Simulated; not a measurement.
Level of theory: DFT PBE, scalar-relativistic, plane waves, PAW. All cells share a 420 eV cutoff and Γ-centred k meshes spaced about 0.3 Å⁻¹ or finer (0.25 for metals, 2π included). No spin polarisation.

All energies are static (0 K, no zero-point motion).

Two relaxed structures of Nb₃B₅:

1.

```
CELL_PARAMETERS angstrom
5.40798 0.00000 0.00000
-2.70399 4.68345 0.00000
0.00000 0.00000 3.21523
ATOMIC_POSITIONS crystal
Nb 0.67538 0.67538 0.50000
Nb 0.32462 0.00000 0.50000
Nb 0.00000 0.32462 0.50000
B 0.00000 0.65515 0.00000
B 0.33333 0.66667 0.00000
B 0.34485 0.34485 0.00000
B 0.66667 0.33333 0.00000
B 0.65515 0.00000 0.00000
```

2.

```
CELL_PARAMETERS angstrom
5.02301 0.00000 0.00000
0.00000 5.02301 0.00000
0.00000 0.00000 3.29336
ATOMIC_POSITIONS crystal
Nb 0.50000 0.00000 0.11094
Nb 0.00000 0.50000 0.11094
Nb 0.50000 0.50000 0.61684
B 0.17955 0.17955 0.60919
B 0.82045 0.82045 0.60919
B 0.82045 0.17955 0.60919
B 0.17955 0.82045 0.60919
B 0.00000 0.00000 0.97866
```

Question: Which would you expect to be lower, and how large is the difference?

Answer: Cell 1 is lower, by 0.46 eV/atom. Cell 1 has space group P-62m (No. 189), 10.2 Å³/atom and no gap on its mesh; cell 2 has space group P4mm (No. 99), 10.4 Å³/atom and no gap. Counting B atoms around Nb (those within 1.25 times the shortest such distance or 1.15 times the sum of covalent radii; a slash parts the counts of unlike sites), cell 1 has Nb 10 and cell 2 has Nb 4/10. Cell 1 holds B–B nets (shortest 1.77 Å); cell 2 holds B–B units of three or more atoms (shortest 1.76 Å). In cell 1, Nb is surrounded by 10 B at 2.40–2.43 Å; B on a site of symmetry m2m is surrounded by 2 B at 1.77 Å and 6 Nb at 2.40–2.42 Å; B on a site of symmetry -6 has 3 B at 1.77 Å and 6 Nb at 2.43 Å. In cell 2, Nb on a site of symmetry 2mm is surrounded by 10 B at 2.47–2.55 Å and 4 Nb at 2.99–3.01 Å; Nb on a site of symmetry 4mm has 4 B at 2.28 Å and 8 Nb at 2.99–3.01 Å; B on a site of symmetry m is surrounded by 3 B at 1.76–1.80 Å, 1 Nb at 2.28 Å, 1 B at 2.44 Å, 4 Nb at 2.47–2.48 Å and 1 B at 2.55 Å; 1 more site not described. Both come from trial cells of a structure search.

Trial moments fell under 0.15 μB along the way in P-62m and P4mm; another start might hold them. With atoms moved at random, cell 1 came back. Cell 2 had no clear such test and can be a saddle point.

Wall time of the runs, where recorded: PBE single point (2 runs, 8 atoms), 24 to 27 s each on one thread; PBE cell relaxation (2 runs, 8 atoms), 50 to 92 s each on one thread; PBE phonon run, 7.3 min on 3 threads. They ran on Intel Xeon Platinum 8175M (Skylake/Cascade Lake). Launch command of the longest: `dft run input.yaml --threads 3 --pin off --max-ram 7680MiB --backend cpu --events-out ev --progress --plain --runs-dir out`. Each time covers all that its run computed. The hosts were shared, so the times are rough. The program was a development build.
